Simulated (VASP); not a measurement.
# MoS2 in VASP: single point with PBEsol

Aim: the single point of MoS2 with PBEsol.

Everything below comes from runs of VASP 6.6.1. Logs are shortened: lines on timing, memory, paths and dates and some standing lists are left out, and cuts for length are marked.

## Step 1: Starting point

The cell holds a slab with vacuum, 3 atoms: a = 3.234 Å, b = 3.234 Å, c = 25.920 Å, α = 90.00°, β = 90.00°, γ = 120.00°.

The cell was built by a generator and needn't be a form met in nature.

## Step 2: Single point, PBEsol, non-collinear spin, zero start, spin-orbit coupling

INCAR

```
SYSTEM = MoS2
  PREC = Accurate
  ENCUT = 520
  EDIFF = 1E-7
  ISMEAR = 0
  SIGMA = 0.04
  LREAL = .False.
  LASPH = .True.
  NELM = 150
  ALGO = Normal
  ISIF = 2
  LWAVE = .False.
  LCHARG = .True.
  MAGMOM = 0 0 0 0 0 0 0 0 0
  LORBIT = 11
  LSORBIT = .True.
  GGA_COMPAT = .False.
  LORBMOM = .True.
  LMAXMIX = 4
  LDIPOL = .True.
  IDIPOL = 3
  DIPOL = 0.5 0.5 0.358
  GGA = PS
  LVHAR = .True.
  LVACPOTAV = .True.
  NBANDS = 39
```

KPOINTS

```
regular mesh
0
Gamma
  12 12 1
  0 0 0
```

POSCAR

```
MoS2
1.0
    3.2341236235      0.0000000000      0.0000000000
   -1.6170618117      2.8008332169      0.0000000000
    0.0000000000      0.0000000000     25.9200000000
S Mo
2 1
Direct
    0.6666666667      0.3333333333      0.2984396365
    0.6666666667      0.3333333333      0.4169642850
    0.3333333333      0.6666666667      0.3577309204
```

Potentials or basis: VASP PAW PBE potentials, release 64 (S, Mo_sv).

Launch:

```
$ cat potpaw_PBE.64/S/POTCAR potpaw_PBE.64/Mo_sv/POTCAR > POTCAR
$ mpirun -np 1 vasp_ncl > vasp.out
```

OUTCAR:

```text
SYSTEM = MoS2
   PREC = Accurate
   ENCUT = 520
   EDIFF = 1E-7
   ISMEAR = 0
   LREAL = .False.
   LASPH = .True.
   NELM = 150
   ISIF = 2
   LORBIT = 11
   LSORBIT = .True.
   GGA = PS

 ion  position               nearest neighbor table
   1  0.667  0.333  0.298-   3 2.42   3 2.42   3 2.42
   2  0.667  0.333  0.417-   3 2.42   3 2.42   3 2.42
   3  0.333  0.667  0.358-   2 2.42   2 2.42   2 2.42   1 2.42   1 2.42   1 2.42

  LATTYP: Found a hexagonal cell.
 ALAT       =     3.2341236235
 C/A-ratio  =     8.0145359354

  Lattice vectors:

 A1 = (   3.2341236235,   0.0000000000,   0.0000000000)
 A2 = (  -1.6170618117,   2.8008332169,   0.0000000000)
 A3 = (   0.0000000000,   0.0000000000,  25.9200000000)

Analysis of symmetry for initial positions (statically):
=====================================================================
 Subroutine PRICEL returns:
 Original cell was already a primitive cell.

 Routine SETGRP: Setting up the symmetry group for a
 hexagonal supercell.

 Subroutine GETGRP returns: Found  6 space group operations
 (whereof  6 operations were pure point group operations)
 out of a pool of 24 trial point group operations.

The static configuration has the point symmetry C_3v.

Analysis of symmetry for dynamics (positions and initial velocities):
=====================================================================
 Subroutine PRICEL returns:
 Original cell was already a primitive cell.

 Routine SETGRP: Setting up the symmetry group for a
 hexagonal supercell.

 Subroutine GETGRP returns: Found  6 space group operations
 (whereof  6 operations were pure point group operations)
 out of a pool of 24 trial point group operations.

The dynamic configuration has the point symmetry C_3v.

Analysis of structural, dynamic, and magnetic symmetry:
=====================================================================
 Subroutine PRICEL returns:
 Original cell was already a primitive cell.

 Routine SETGRP: Setting up the symmetry group for a
 hexagonal supercell.

 Subroutine GETGRP returns: Found  6 space group operations
 (whereof  6 operations were pure point group operations)
 out of a pool of 24 trial point group operations.

The overall configuration has the point symmetry C_3v.

 Subroutine INISYM returns: Found  6 space group operations
 (whereof  6 operations are pure point group operations),
 and found     1 'primitive' translations

----------------------------------------------------------------------------------------

                                     Primitive cell

  volume of cell :     234.7896

  direct lattice vectors                    reciprocal lattice vectors
     3.234123623  0.000000000  0.000000000     0.309202775  0.178518306  0.000000000
    -1.617061812  2.800833217  0.000000000     0.000000000  0.357036611  0.000000000
     0.000000000  0.000000000 25.920000000     0.000000000  0.000000000  0.038580247

  length of vectors
     3.234123623  3.234123623 25.920000000     0.357036611  0.357036611  0.038580247

  position of ions in fractional coordinates (direct lattice)
     0.666666667  0.333333333  0.298439636
     0.666666667  0.333333333  0.416964285
     0.333333333  0.666666667  0.357730920

  ion indices of the primitive-cell ions
   primitive index   ion index
                 1           1
                 2           2
                 3           3

----------------------------------------------------------------------------------------

 KPOINTS: regular mesh

Automatic generation of k-mesh.
 Grid dimensions read from file:
 generate k-points for:   12   12    1

 Generating k-lattice:

  Cartesian coordinates                     Fractional coordinates (reciprocal lattice)
[... 106 lines left out ...]

 Free energy of the ion-electron system (eV)
  ---------------------------------------------------
  ext. energy  EPLUGINS =         0.00000000
  ---------------------------------------------------
  free energy    TOTEN  =       -23.44561437 eV

  energy without entropy =      -23.44561437  energy(sigma->0) =      -23.44561437

 E-fermi :  -2.6061     XC(G=0):  -2.9095

 val. band max:       -2.8954943413   @ k =   0.0000   0.0000   0.0000
 cond. band min:      -1.6661807132   @ k =   0.3333   0.3333   0.0000
 fundamental gap:      1.2293136281
 Fermi energy:        -2.6060809126

 k-point     1 :       0.0000    0.0000    0.0000
  band No.  band energies     occupation
      1     -63.8998      1.00000
      2     -63.8998      1.00000
      3     -39.5801      1.00000
      4     -39.5801      1.00000
      5     -37.2045      1.00000
      6     -37.2045      1.00000
[... 973 lines left out ...]
     37       4.8597      0.00000
     38       4.8598      0.00000

 [... further k-points ...]

 [bands above 38 left out]

------------------------ aborting loop because EDIFF is reached ----------------------------------------

 vacuum level on the upper side and lower side of the slab       (xc-potential included)        -0.093        -0.091

  FORCE on cell =-STRESS in cart. coord.  units (eV):
  Direction    XX          YY          ZZ          XY          YZ          ZX
  --------------------------------------------------------------------------------------
  -------------------------------------------------------------------------------------
  Total       -2.7782791     -2.7782791     -0.5113752     -0.0000000      0.0000000      0.0000000
  in kB      -18.9586583    -18.9586583     -3.4895659     -0.0000000      0.0000000      0.0000000
  external PRESSURE =     -13.8022942 kB  Pullay stress =       0.0000000 kB

 VOLUME and BASIS-vectors are now :
 -----------------------------------------------------------------------------
  energy-cutoff  :      520.00
  volume of cell :      234.79
      direct lattice vectors                 reciprocal lattice vectors
     3.234123623  0.000000000  0.000000000     0.309202775  0.178518306  0.000000000
    -1.617061812  2.800833217  0.000000000     0.000000000  0.357036611  0.000000000
     0.000000000  0.000000000 25.920000000     0.000000000  0.000000000  0.038580247

 POSITION                                       TOTAL-FORCE (eV/Angst)
 -----------------------------------------------------------------------------------
      1.61706      0.93361      7.73556        -0.000000      0.000000      0.169598
      1.61706      0.93361     10.80771        -0.000000      0.000000     -0.147761
     -0.00000      1.86722      9.27239         0.000000     -0.000000     -0.021837
 -----------------------------------------------------------------------------------
    total drift:                                0.000000     -0.000000     -0.000061

  FREE ENERGIE OF THE ION-ELECTRON SYSTEM (eV)
  ---------------------------------------------------
  free  energy   TOTEN  =       -23.4456143711 eV

  energy  without entropy=      -23.4456143711  energy(sigma->0) =      -23.44561437

 vacuum level on the upper side and lower side of the slab         2.919         2.918

 orbital moment (x)

 # of ion     p       d       tot
 ----------------------------------------
  1         0.000   0.000   0.000
  2        -0.000   0.000  -0.000
  3         0.000   0.000   0.000
 ----------------------------------------
           -0.000   0.000  -0.000

 orbital moment (y)

 # of ion     p       d       tot
 ----------------------------------------
  1        -0.000   0.000  -0.000
  2        -0.000   0.000  -0.000
  3         0.000   0.000   0.000
 ----------------------------------------
           -0.000   0.000  -0.000

 orbital moment (z)

 # of ion     p       d       tot
 ----------------------------------------
  1         0.000   0.000   0.000
  2         0.000   0.000   0.000
  3         0.000   0.000   0.000
 ----------------------------------------
            0.000   0.000   0.000

 Spin-Orbit-Coupling matrix elements

 Ion:    1  E_soc:     -0.0022412
 l=   1
     0.0000000    -0.0003631    -0.0003943
    -0.0003631     0.0000000    -0.0003631
    -0.0003943    -0.0003631     0.0000000
 l=   2
     0.0000000     0.0000000     0.0000000     0.0000000     0.0000000
     0.0000000     0.0000000     0.0000000     0.0000000     0.0000000
     0.0000000     0.0000000     0.0000000     0.0000000     0.0000000
     0.0000000     0.0000000     0.0000000     0.0000000     0.0000000
     0.0000000     0.0000000     0.0000000     0.0000000     0.0000000
 l=   3
     0.0000000     0.0000000     0.0000000     0.0000000     0.0000000     0.0000000     0.0000000
     0.0000000     0.0000000     0.0000000     0.0000000     0.0000000     0.0000000     0.0000000
     0.0000000     0.0000000     0.0000000     0.0000000     0.0000000     0.0000000     0.0000000
     0.0000000     0.0000000     0.0000000     0.0000000     0.0000000     0.0000000     0.0000000
[... 29 lines left out ...]
 l=   2
     0.0000000    -0.0004857     0.0000000    -0.0004857    -0.0021613
    -0.0004857     0.0000000    -0.0016382    -0.0004124    -0.0004857
     0.0000000    -0.0016382     0.0000000    -0.0016382     0.0000000
    -0.0004857    -0.0004124    -0.0016382     0.0000000    -0.0004857
    -0.0021613    -0.0004857     0.0000000    -0.0004857     0.0000000
 l=   3
     0.0000000     0.0000000     0.0000000     0.0000000     0.0000000     0.0000000     0.0000000
     0.0000000     0.0000000     0.0000000     0.0000000     0.0000000     0.0000000     0.0000000
     0.0000000     0.0000000     0.0000000     0.0000000     0.0000000     0.0000000     0.0000000
     0.0000000     0.0000000     0.0000000     0.0000000     0.0000000     0.0000000     0.0000000
     0.0000000     0.0000000     0.0000000     0.0000000     0.0000000     0.0000000     0.0000000
     0.0000000     0.0000000     0.0000000     0.0000000     0.0000000     0.0000000     0.0000000
     0.0000000     0.0000000     0.0000000     0.0000000     0.0000000     0.0000000     0.0000000

 total charge

# of ion       s       p       d       tot
------------------------------------------
    1        1.355   2.315   0.000   3.670
    2        1.355   2.315   0.000   3.670
    3        2.289   6.211   3.922  12.421
--------------------------------------------------
tot          4.999  10.841   3.922  19.762

 magnetization (x)

# of ion       s       p       d       tot
------------------------------------------
    1        0.000   0.000   0.000   0.000
    2        0.000   0.000   0.000   0.000
    3        0.000  -0.000   0.000  -0.000
--------------------------------------------------
tot          0.000   0.000   0.000   0.000

 magnetization (y)

# of ion       s       p       d       tot
------------------------------------------
    1        0.000   0.000   0.000   0.000
    2        0.000   0.000   0.000   0.000
    3        0.000   0.000   0.000   0.000
--------------------------------------------------
tot          0.000   0.000   0.000   0.000

 magnetization (z)

# of ion       s       p       d       tot
------------------------------------------
    1       -0.000   0.000   0.000  -0.000
    2       -0.000   0.000   0.000   0.000
    3        0.000   0.000   0.000   0.000
--------------------------------------------------
tot         -0.000   0.000   0.000   0.000
```

Run time: 10 min. Hardware: 1 thread of Intel Xeon 6975P-C (Granite Rapids), shared host; peak memory 1.1 GiB.

Results:

```
Free energy                                           : -23.4456 eV
Largest force                                         : 0.170 eV/Å
Net moment                                            : 0.00 μB per cell
Valence electrons inside the program's atomic spheres : S 3.67; Mo 12.42
Work function of the upper face                       : 5.53 eV
Work function of the lower face                       : 5.52 eV
```

Forces on the atoms (eV/Å):
```
S    0.000  0.000  0.170
S    0.000  0.000 -0.148
Mo   0.000  0.000 -0.022
```

Moments on the atoms (μB; x, y, z):
```
S   0.00 0.00 0.00
S   0.00 0.00 0.00
Mo  0.00 0.00 0.00
```

Caveat: the PAW data sets were made with another functional, which shifts forces and pressure a little.
